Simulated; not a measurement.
**Bi started on an Al site in zincblende AlN, 64 atoms, charge 0**

All numbers come from an electronic-structure code (PAW, plane waves, no spin–orbit coupling) at the single k point (¼, ¼, ¼) without its symmetry partners. The atoms were relaxed with PBEsol in a fixed cell; other functionals are single points on those atoms unless said otherwise. The valence top and gap of the host come from its small cell on a dense mesh, with the band extrema sought between the mesh points, lined up by the mean potential, PBEsol gap 3.19 eV, HSE06 gap 4.55 eV, r²SCAN gap 3.94 eV.

Cell: a = 8.755 Å, b = 8.755 Å, c = 8.755 Å, α = 90.00°, β = 90.00°, γ = 90.00°.

Nearest atoms after relaxation, from the placed atom (for vacancies from the middle of the vacant sites): N at 2.24 Å, N at 2.25 Å, N at 2.25 Å, N at 2.26 Å, Al at 3.13 Å, Al at 3.13 Å, Al at 3.13 Å, Al at 3.18 Å.

Chemical potentials μ are those of reference phases of the elements at zero temperature by the same functional (the usual solids, diamond for C, grey Sn, and the molecules H2, N2, O2, F2, Cl2, Br2 and S8).

| functional | E(defect) − E(host) − Σ nμ + q·E_VBM (eV) | monopole (eV) | alignment (eV) | formation energy at E_F = VBM (eV) | moment (μB) | wall time, shared host |
| --- | --- | --- | --- | --- | --- | --- |
| PBEsol | 7.13 | 0.00 | 0.00 | 7.13 | 0 (no spin) | 14 s on NVIDIA H100 (relaxation) |
| HSE06 | 7.95 | 0.00 | 0.00 | 7.95 | 0 (no spin) | 20 s on NVIDIA H100 |
| r²SCAN | 7.87 | 0.00 | 0.00 | 7.87 | 0 (no spin) | 6.2 s on NVIDIA H100 |

HSE06 one-electron levels near the gap (the ten most localised at most), from the host's valence top:

```csv
level (eV),spin,filling,atoms sharing it,element of the atom with most weight
-0.20,both,2.00,32.3,spread
-0.15,both,2.00,31.9,spread
-0.15,both,2.00,31.9,spread
0.03,both,2.00,24.4,spread
0.03,both,2.00,25.0,spread
2.84,both,2.00,7.2,N
```

r²SCAN one-electron levels near the gap (the ten most localised at most), from the host's valence top:

```csv
level (eV),spin,filling,atoms sharing it,element of the atom with most weight
-0.17,both,2.00,31.1,spread
-0.13,both,2.00,31.6,spread
-0.13,both,2.00,31.7,spread
0.05,both,2.00,24.6,spread
0.06,both,2.00,23.9,spread
2.61,both,2.00,7.2,N
```

All elements are taken at their own reference at once; growth conditions shift these energies, within the limits that competing phases set.

One k point and a cell of this size can leave errors of several tenths of an eV in such numbers.
